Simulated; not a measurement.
Method: DFT PBE, scalar-relativistic, plane waves, PAW. All cells share a 420 eV cutoff and Γ-centred k meshes spaced at most about 0.3 Å⁻¹ (about 0.25 or finer for metals, 2π included). No spin polarisation.

Each guess is relaxed in cell and atoms at zero pressure, on a coarse mesh first where it starts far from rest and then on a converged one. The steps can't lower the symmetry of the start, but it can rise. Energies are static (0 K, no zero-point motion).

Two unrelaxed guesses for InGe₂O₂:

A.

```
CELL_PARAMETERS angstrom
4.70061 0.00000 0.00000
0.00000 4.70061 0.00000
0.00000 0.00000 8.57069
ATOMIC_POSITIONS crystal
In 0.00000 0.00000 0.50000
In 0.50000 0.50000 0.50000
Ge 0.00000 0.00000 0.00000
Ge 0.50000 0.50000 0.00000
Ge 0.00000 0.50000 0.00000
Ge 0.50000 0.00000 0.00000
O 0.28491 0.78491 0.00000
O 0.71509 0.21509 0.00000
O 0.78491 0.71509 0.00000
O 0.21509 0.28491 0.00000
```

B.

```
CELL_PARAMETERS angstrom
5.55155 0.00000 0.00000
0.00000 5.55155 0.00000
0.00000 0.00000 5.64470
ATOMIC_POSITIONS crystal
In 0.00000 0.00000 0.00000
In 0.00000 0.00000 0.50000
Ge 0.00000 0.50000 0.00000
Ge 0.50000 0.00000 0.50000
Ge 0.50000 0.50000 0.00000
Ge 0.50000 0.50000 0.50000
O 0.34188 0.00000 0.00000
O 0.65812 0.00000 0.00000
O 0.00000 0.34188 0.50000
O 0.00000 0.65812 0.50000
```

Question: Do they relax into the same structure? If not, which is lower?

Answer: No. A ends lower, by 0.60 eV/atom. A: P4/mbm at 18.9 Å³/atom → P4/mmm at 21.3 Å³/atom; B: P4_2/mmc at 17.4 Å³/atom → P4_2/mmc at 19.6 Å³/atom. The shortest distance is 2.18 Å (Ge–O) in the end of A and 1.94 Å (In–O) in the end of B. The end of B holds Ge–Ge chains (shortest 2.63 Å); in the end of A the shortest Ge–Ge distance is 3.09 Å. End of A. Conventional cell: a = 4.365 Å, c = 5.591 Å. In is surrounded by 2 Ge at 2.80 Å; Ge on its first site is surrounded by 4 O at 2.18 Å and 2 In at 2.80 Å; O has 4 Ge at 2.18 Å; 1 more site not described. End of B. Conventional cell: a = 6.107 Å, c = 5.263 Å. Around In lie 2 O at 1.94 Å, 2 In at 2.63 Å and 2 Ge at 3.05 Å; around Ge on its first site lie 4 O at 2.86 Å, 2 Ge at 3.05 Å and 2 In at 3.05 Å; around O lie 1 In at 1.94 Å, 1 O at 2.22 Å, 2 Ge at 2.86 Å and 2 Ge at 3.25 Å; 1 more site not described.

Ends held by symmetry can be saddle points. Neither end is the lowest form computed: that has space group P-3m1 (No. 164) and lies 0.35 eV/atom below the better end. In P4/mmm an odd number of electrons in the primitive cell allows no gap without spin; a larger cell or a magnetic state could open one. Some candidate types were left out of the draw beforehand, so a known form may be missing.
